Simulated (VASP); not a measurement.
# HfS2 in VASP: one cell, several levels of theory, part 2 of 3

VASP 6.6.1, plane waves, PAW.

## 3. Single point with LDA

Contents of INCAR:

```
ENCUT = 520.000000
SIGMA = 0.010000
EDIFF = 1.00e-07
GGA = CA
PREC = Accurate
IBRION = -1
ISIF = 2
ISMEAR = 0
NBANDS = 18
NELM = 120
NSW = 0
LASPH = .TRUE.
LCHARG = .FALSE.
LWAVE = .FALSE.
LREAL = .FALSE.
```

Contents of KPOINTS:

```
KPOINTS created by Atomic Simulation Environment
0
Gamma
12 12 4
0 0 0
```

Contents of KPOINTS_OPT:

```
special points
8
Reciprocal
0.0000000000 0.0000000000 0.0000000000 1
0.5000000000 0.0000000000 0.0000000000 1
0.3333333333 0.3333333333 0.0000000000 1
0.0000000000 0.0000000000 0.5000000000 1
0.5000000000 0.0000000000 0.5000000000 1
0.3333333333 0.3333333333 0.5000000000 1
0.0000000000 0.0833333333 0.0000000000 1
0.0000000000 0.2500000000 0.2500000000 1
```

Contents of POSCAR:

```
Hf S
 1.0000000000000000
     3.6302959599184668   -0.0000000000290267    0.0000000000000000
    -1.8151479799340957    3.1439285245599193   -0.0000000000000000
     0.0000000000000000    0.0000000000000000    5.8783581970002343
 Hf  S
   1   2
Cartesian
 -0.0000000000000000 -0.0000000000000000 -0.0000000000000000
  0.0000000000167586  2.0959523496969368  1.4380108257884179
  1.8151479799676122  1.0479761748339551  4.4403473712118142
```

The run uses the recommended LDA PAW datasets (22 valence electrons a neutral cell).

Command:

```bash
$ mpirun -np 1 vasp_std
```

Standard output, without the iteration lines:

```text
POSCAR found type information on POSCAR HfS
 POSCAR found :  2 types and       3 ions
 LDA part: xc-table for (Slater(with rela. corr.)+CA(PZ))
 , standard interpolation
 POSCAR, INCAR and KPOINTS ok, starting setup
 FFT: planning ... GRIDC
 FFT: planning ... GRID_SOFT
 FFT: planning ... GRID
 WAVECAR not read
 entering main loop
 Start KPOINTS_OPT (optional k-point list driver)
k-point batch [1-8\8]
```

OSZICAR:

```text
N       E                     dE             d eps       ncg     rms          rms(c)
DAV:   1     0.894369889910E+02    0.89437E+02   -0.10887E+04  2484   0.109E+03
DAV:   2    -0.212920982239E+02   -0.11073E+03   -0.10760E+03  3294   0.236E+02
DAV:   3    -0.265905143655E+02   -0.52984E+01   -0.52780E+01  3236   0.443E+01
DAV:   4    -0.266537396117E+02   -0.63225E-01   -0.63177E-01  3368   0.561E+00
DAV:   5    -0.266549490354E+02   -0.12094E-02   -0.12093E-02  3260   0.733E-01    0.505E+01
DAV:   6    -0.249632734236E+02    0.16917E+01   -0.43139E+00  2768   0.987E+00    0.372E+01
DAV:   7    -0.248782881452E+02    0.84985E-01   -0.13884E+00  2932   0.660E+00    0.319E+00
DAV:   8    -0.248334457092E+02    0.44842E-01   -0.18577E-01  2692   0.244E+00    0.173E+00
DAV:   9    -0.248295959252E+02    0.38498E-02   -0.29672E-02  3086   0.970E-01    0.582E-01
DAV:  10    -0.248297723859E+02   -0.17646E-03   -0.33656E-03  2774   0.302E-01    0.253E-01
DAV:  11    -0.248297859219E+02   -0.13536E-04   -0.87695E-05  3336   0.615E-02    0.228E-01
DAV:  12    -0.248297655412E+02    0.20381E-04   -0.62860E-05  2710   0.427E-02    0.224E-02
DAV:  13    -0.248297662520E+02   -0.71083E-06   -0.68240E-06  2834   0.141E-02    0.651E-03
DAV:  14    -0.248297662769E+02   -0.24811E-07   -0.13578E-07  2550   0.248E-03
   1 F= -.24829766E+02 E0= -.24829766E+02  d E =-.138779E-39
       N       E                     dE             ncg
DAV:   1     0.184257060406E+04   -0.44322E+04      288
DAV:   2     0.968414461020E+03   -0.87416E+03      402
DAV:   3     0.926652875729E+03   -0.41762E+02      372
DAV:   4     0.926051251050E+03   -0.60162E+00      380
DAV:   5     0.926040621461E+03   -0.10630E-01      366
DAV:   6     0.926040290149E+03   -0.33131E-03      388
DAV:   7     0.926040277985E+03   -0.12165E-04      384
DAV:   8     0.926040277455E+03   -0.53018E-06      398
DAV:   9     0.926040277434E+03   -0.20321E-07      252
```

OUTCAR, selected sections:

```text
k-points           NKPTS =     69   k-points in BZ     NKDIM =     69   number of bands    NBANDS=     18

   NELECT =      22.0000    total number of electrons

   dimension x,y,z NGX =    28 NGY =   28 NGZ =   48
   dimension x,y,z NGXF=    56 NGYF=   56 NGZF=   96

  energy-cutoff  :      520.00
  volume of cell :       67.09
      direct lattice vectors                 reciprocal lattice vectors
     3.630295960 -0.000000000  0.000000000     0.275459635  0.159036694  0.000000000
    -1.815147980  3.143928525  0.000000000     0.000000000  0.318073389  0.000000000
     0.000000000  0.000000000  5.878358197     0.000000000  0.000000000  0.170115527

 k-points in reciprocal lattice and weights: KPOINTS created by Atomic Simulation Env
   0.00000000  0.00000000  0.00000000       0.002
   0.08333333 -0.00000000  0.00000000       0.010
   0.16666667 -0.00000000  0.00000000       0.010
   0.25000000 -0.00000000  0.00000000       0.010
   0.33333333  0.00000000  0.00000000       0.010
   0.41666667 -0.00000000  0.00000000       0.010
   0.50000000 -0.00000000  0.00000000       0.005
   0.08333333  0.08333333  0.00000000       0.010
[... 61 more k-points ...]

 E-fermi :   3.2782

 k-point     1 :       0.0000    0.0000    0.0000
  band No.  band energies     occupation
      1     -27.4649      2.00000
      2     -27.3566      2.00000
      3     -27.3566      2.00000
      4      -9.9253      2.00000
      5      -8.1609      2.00000
      6      -1.6827      2.00000
      7       0.3213      2.00000
      8       0.3213      2.00000
      9       3.0702      2.00000
     10       3.0702      2.00000
     11       3.1675      2.00000
     12       4.9601      0.00000
     13       4.9601      0.00000
     14       5.5887      0.00000
     15       8.4147      0.00000
     16       8.4926      0.00000
     17       8.4926      0.00000
     18       8.7659      0.00000

 k-point     2 :       0.0833   -0.0000    0.0000
  band No.  band energies     occupation
      1     -27.4623      2.00000
      2     -27.3702      2.00000
      3     -27.3597      2.00000
      4      -9.8426      2.00000
      5      -8.1754      2.00000
      6      -1.5807      2.00000
      7       0.2235      2.00000
      8       0.3666      2.00000
      9       2.5174      2.00000
     10       2.8506      2.00000
     11       3.1876      2.00000
     12       5.0017      0.00000
     13       5.2175      0.00000
     14       5.7177      0.00000
     15       8.1122      0.00000
     16       8.4738      0.00000
     17       8.7815      0.00000
     18       9.4955      0.00000

 k-point     3 :       0.1667   -0.0000    0.0000
  band No.  band energies     occupation
      1     -27.4553      2.00000
      2     -27.4072      2.00000
      3     -27.3680      2.00000
      4      -9.6086      2.00000
      5      -8.2146      2.00000
      6      -1.2907      2.00000
      7       0.0252      2.00000
      8       0.4817      2.00000
      9       1.4462      2.00000
     10       2.4363      2.00000
     11       3.0824      2.00000
     12       4.8578      0.00000
     13       5.7220      0.00000
     14       6.0482      0.00000
     15       8.0778      0.00000
     16       8.5097      0.00000
     17       9.6683      0.00000
     18      10.4872      0.00000

 k-point     4 :       0.2500   -0.0000    0.0000
  band No.  band energies     occupation
      1     -27.4581      2.00000
      2     -27.4446      2.00000
      3     -27.3793      2.00000
      4      -9.2684      2.00000
      5      -8.2642      2.00000
      6      -0.9013      2.00000
      7      -0.1305      2.00000
      8       0.4203      2.00000
      9       0.6063      2.00000
     10       2.0804      2.00000
     11       2.6748      2.00000
     12       4.6176      0.00000
     13       6.1942      0.00000
     14       6.4478      0.00000
     15       8.5052      0.00000
     16       8.7280      0.00000
     17      10.5338      0.00000
     18      10.9658      0.00000

 k-point     5 :       0.3333    0.0000    0.0000
  band No.  band energies     occupation
      1     -27.5069      2.00000
      2     -27.4354      2.00000
      3     -27.3907      2.00000
      4      -8.9086      2.00000
      5      -8.2948      2.00000
      6      -0.9976      2.00000
      7      -0.0809      2.00000
      8       0.0705      2.00000
      9       0.6681      2.00000
     10       1.8799      2.00000
     11       2.0628      2.00000
     12       4.4071      0.00000
     13       6.5755      0.00000
     14       6.8506      0.00000
     15       8.9989      0.00000
     16       9.0873      0.00000
     17      10.3537      0.00000
     18      10.9026      0.00000

 k-point     6 :       0.4167   -0.0000    0.0000
  band No.  band energies     occupation
      1     -27.5426      2.00000
      2     -27.4282      2.00000
      3     -27.3989      2.00000
      4      -8.6707      2.00000
      5      -8.2565      2.00000
      6      -1.5499      2.00000
      7       0.1207      2.00000
      8       0.4112      2.00000
      9       0.6593      2.00000
     10       1.4596      2.00000
     11       1.8188      2.00000
     12       4.2736      0.00000
     13       6.8732      0.00000
     14       7.0540      0.00000
     15       9.0373      0.00000
     16       9.4068      0.00000
     17      10.1953      0.00000
     18      10.7172      0.00000

 k-point     7 :       0.5000   -0.0000    0.0000
  band No.  band energies     occupation
      1     -27.5556      2.00000
      2     -27.4256      2.00000
      3     -27.4019      2.00000
      4      -8.6123      2.00000
      5      -8.2037      2.00000
      6      -1.7781      2.00000
      7       0.2817      2.00000
      8       0.5855      2.00000
      9       0.6447      2.00000
     10       1.1600      2.00000
     11       1.8123      2.00000
     12       4.2284      0.00000
     13       6.9994      0.00000
     14       7.0317      0.00000
     15       9.2546      0.00000
     16       9.5314      0.00000
     17       9.6719      0.00000
     18      11.0448      0.00000

[... the tables of k-points 8 to 69 left out ...]

  Total       -2.0232841     -2.0232841     -1.3370077      0.0000000      0.0000000     -0.0000000
  in kB      -48.3166391    -48.3166391    -31.9281485      0.0000000      0.0000000     -0.0000000
  external PRESSURE =     -42.8538089 kB  Pullay stress =       0.0000000 kB

 POSITION                                       TOTAL-FORCE (eV/Angst)
 -----------------------------------------------------------------------------------
      0.00000      0.00000      0.00000        -0.000000     -0.000000      0.000000
      0.00000      2.09595      1.43801        -0.000000      0.000000     -0.307486
      1.81515      1.04798      4.44035         0.000000     -0.000000      0.307486
 -----------------------------------------------------------------------------------
    total drift:                               -0.000000      0.000000     -0.000000

  FREE ENERGIE OF THE ION-ELECTRON SYSTEM (eV)
  ---------------------------------------------------
  free  energy   TOTEN  =       -24.8297662769 eV

  energy  without entropy=      -24.8297662769  energy(sigma->0) =      -24.82976628
```

It took 30 s on 1 MPI rank of Intel Xeon 6975P-C, shared host; peak memory 0.25 GiB.

The levels at the points of KPOINTS_OPT are read from vasprun.xml.

Levels at the named points, in eV from the top of band v (v: the last filled band by count, c: the next):

| point | v−1 | v | c | c+1 |
| --- | --- | --- | --- | --- |
| Γ | -0.12 | -0.02 | 1.77 | 1.77 |
| M | -2.03 | -1.38 | 1.04 | 3.81 |
| K | -2.22 | -1.68 | 2.35 | 3.52 |
| A | -0.26 | -0.26 | 1.73 | 1.73 |
| L | -1.11 | -0.91 | 0.89 | 3.80 |
| H | -1.86 | -1.86 | 2.55 | 3.15 |

The LDA gap is 0.89 eV and indirect ((0.00, 0.08, 0.00) to L), with 1.74 eV as the least direct one. The pressure is -4.29 GPa, and the largest force is 0.307 eV/Å, on atom 2 (S).

(Continued in part 3 of 3.)
